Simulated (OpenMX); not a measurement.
# BPt in OpenMX: the effect of biaxial strain

Crystal: BPt.

```
B Pt
1.0
    -1.54687    1.54687    2.25163
     1.54687   -1.54687    2.25163
     1.54687    1.54687   -2.25163
B Pt
1 1
Direct
  0.50000 0.50000 0.00000
  0.00000 0.00000 0.00000
```

The cell was built by a generator and needn't be a form met in nature.

Alike in all runs:

| Quantity | Value |
| --- | --- |
| Program | OpenMX 3.8.5 |
| Task | band structure |
| Functional | PBE |
| Potentials or basis | OpenMX 2013 PBE set, B7.0-s2p2d1, Pt7.0-s3p2d2f1, grid cutoff 400 Ry |
| k mesh | 9 × 9 × 9 |
| Occupations | fermi-dirac, width 0.05 eV |
| Spin | no spin polarisation |

```csv
biaxial strain,pressure (GPa)
-4 %,23.8
-2 %,?
0 %,0.1
2 %,-7.9
4 %,-14.2
```

Problem. What does the run with biaxial strain -2 % give?

Solution. Pressure 10.5 GPa.

Worked out: A parabola through the other rows of the pressure, of slope -5.88 GPa per % there, gives 10.9 GPa, against the run's 10.5.

Caveats: the basis of atomic orbitals isn't converged, which shifts pressures, moduli and gaps.

Run times: 5 timed runs behind this (PBE band structure; inputs of 2 atoms) needed 1.8 to 2.3 min of wall time each (median 2 min), on one thread of Arm Neoverse V2. Launch command: `openmx BPt.dat -nt 1 > BPt.std`. The hosts were shared, so the times are rough.
